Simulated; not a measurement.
input.yaml

```yaml
crystal:
  lattice:
    - [4.7054527174, 0.0, 0.0]
    - [-2.3527263587, 4.0750415896, 0.0]
    - [0.0, 0.0, 2.6049323034]
  atoms:
    - { symbol: Si, position: [1.0, 1.0, 0.0] }
    - { symbol: Si, position: [0.3333333333, 0.6666666667, 0.5] }
    - { symbol: Si, position: [0.6666666667, 0.3333333333, 0.5] }
hamiltonian:
  xc: blyp
  pseudopotentials:
    kind: paw
    paw:
      Si: "pseudopotentials/Si.paw"
basis:
  ecutwfc: 420
  fft_grid_basis: typed
kpoints:
  mp_grid: { grid: [9, 9, 14], shift: [0, 0, 0] }
magnetization:
  spin_polarized: false
scf:
  occupations: { method: fermi_dirac, width: 0.1 }
  lower_state_search: "off"
output:
  stress: true
```

and its output:

```
Engine: dft, aarch64-unknown-linux-gnu
Pseudopotentials: kind: paw
Pseudopotential: Si, paw, valence charge 4, recommended cutoff 420 eV (normal) 
Functional definition: BLYP
  parameter beta = 0.0042
  parameter a = 0.04918
  parameter b = 0.132
  parameter c = 0.2533
  parameter d = 0.349
  exchange = b88_x(beta = beta)
  correlation = lyp_c(a = a, b = b, c = c, d = d)
Crystal: 3 atoms, lattice volume = 49.949 Å³
Basis set: ecut = 420 eV, 975 PW (Γ), exchange–correlation on 64×64×36 points (8 copies of the dense FFT grid, shifted against one another)
Bands: 10, of which v1, the nominal top of the filled ones, is band 6 counted from 1 (5 counted from 0)
Symmetry: 24 space group operations
Space group: P6/mmm (ITA 191), of the structure as read, at distance tolerance 3.7e-5 Å
k-points: 96 of 1134
Non-local potential: Si, projectors of the file, l = 0: 2, l = 1: 2, l = 2: 2
PAW form: soft (Blöchl's): semilocal exchange-correlation on the pseudo side does not see the compensation charge
PAW frozen core: Si, regenerated for the run's functional, and the local potential with it (the file was generated under x = pbe(κ = 0.804, μ = 0.2195149727645171), c = pbe(β = 0.06672455060314922))
PAW one-centre angular grid: Si, 110 points (default); XC on 64 Gauss nodes
Initial density: superposition of atomic densities (neutral atoms: chi_scale 0, normalization atom), corrected by the library's trained network
Initial wavefunctions: pseudopotential atomic-orbital guess
Functional: x = b88, c = lyp
SCF iter   1: F=—  HF=-1915.745956 eV  |F-HF|=—  |Δ(HF+E_count)|=         —  Δρ=8.71e-3  dr2=4.39e-2  ethr=1.77e-3  ⟨swp⟩=5.2  Hψ=15260  notcnv=0  defer=11
automatic band count: the SCF goes on with 14 bands, as 10 were too few: the levels above may hold too much charge
SCF iter   2: F=—  HF=-1915.737243 eV  |F-HF|=—  |Δ(HF+E_count)|=   8.71e-3  Δρ=5.51e-3  dr2=1.79e-2  ethr=3.66e-4  ⟨swp⟩=1.0  Hψ=2112  notcnv=0  defer=24
SCF iter   3: F=—  HF=-1915.732052 eV  |F-HF|=—  |Δ(HF+E_count)|=   5.19e-3  Δρ=3.03e-4  dr2=3.70e-5  ethr=1.50e-4  ⟨swp⟩=2.0  Hψ=1811  notcnv=0  defer=24
SCF iter   4: F=—  HF=-1915.732075 eV  |F-HF|=—  |Δ(HF+E_count)|=   2.33e-5  Δρ=3.69e-5  dr2=5.52e-7  ethr=3.09e-7  ⟨swp⟩=2.0  Hψ=1814  notcnv=0  defer=24
iter 5 did not close the SCF: its close was put off for the readings that it lacked (scf_convergence_deferred on its scf_iter line)
SCF iter   5: F=-1915.732075 eV  HF=-1915.732075 eV  |F-HF|=1.56e-8  |Δ(HF+E_count)|=   1.59e-7  Δρ=5.44e-6  dr2=7.74e-9  ethr=4.60e-9  ⟨swp⟩=2.7  Hψ=1903  notcnv=0  defer=24
SCF iter   6: F=-1915.732075 eV  HF=-1915.732075 eV  |F-HF|=2.17e-10  |Δ(HF+E_count)|=   1.86e-8  Δρ=6.18e-7  dr2=1.16e-10  ethr=6.45e-11  ⟨swp⟩=1.9  Hψ=3826  notcnv=0
SCF 1 converged in 6 iterations: F = -1915.732075 eV  dr2 = 1.16e-10
SCF converged after 6 iterations
Free energy (F): -1915.732075 eV
Harris-Foulkes:  -1915.732075 eV  (|F-HF|=2.17e-10)
Internal energy: -1915.681722 eV  (E = F + TS)
E sigma→0 (E₀):  -1915.706899 eV
Entropy (-TS):   -0.050353 eV (-16.784 meV/atom)
Fermi energy:    9.273755 eV
--- Per-component energies (eV) ---
  E_band       = 48.763386
  E_kinetic    = 117.593057
  E_local      = -14.715000  (includes V_loc(G=0)·N_el)
  E_nonlocal   = 80.416230
  E_hartree    = 3.173654
  E_xc         = -161.523564
  E_vxc        = -134.465337  (∫ρ·V_xc dr)
  E_paw        = -1550.718953  (= ΣΔE_a)
  E_vpaw       = -6.412871  (= ΣTr[D̂ρ^β])
  E_aug_tail   = 0.000021  (compensation charges beyond the density's cutoff)
  E_ewald      = -389.950510
  E_core_change = 0.043343  (= ΣΔE_core)
  E_smearing   = -0.050353  (= −TS)
  E_closure    = 0.000000  (closes the sum)
  Σ components = -1915.732075   (vs F -1915.732075, Δ=0.00e0)
--- Stress (GPa, compression-positive) ---
       -0.812967       0.000000      -0.000000
        0.000000      -0.812967      -0.000000
       -0.000000      -0.000000       0.796609
  P = ⅓ Tr σ = -0.2764 GPa (-2.764 kbar)
```

The BLYP equation of state behind this (3 atoms in its input) took 2.3 s of wall time on 2 threads (processor not recorded). The program was a development build.
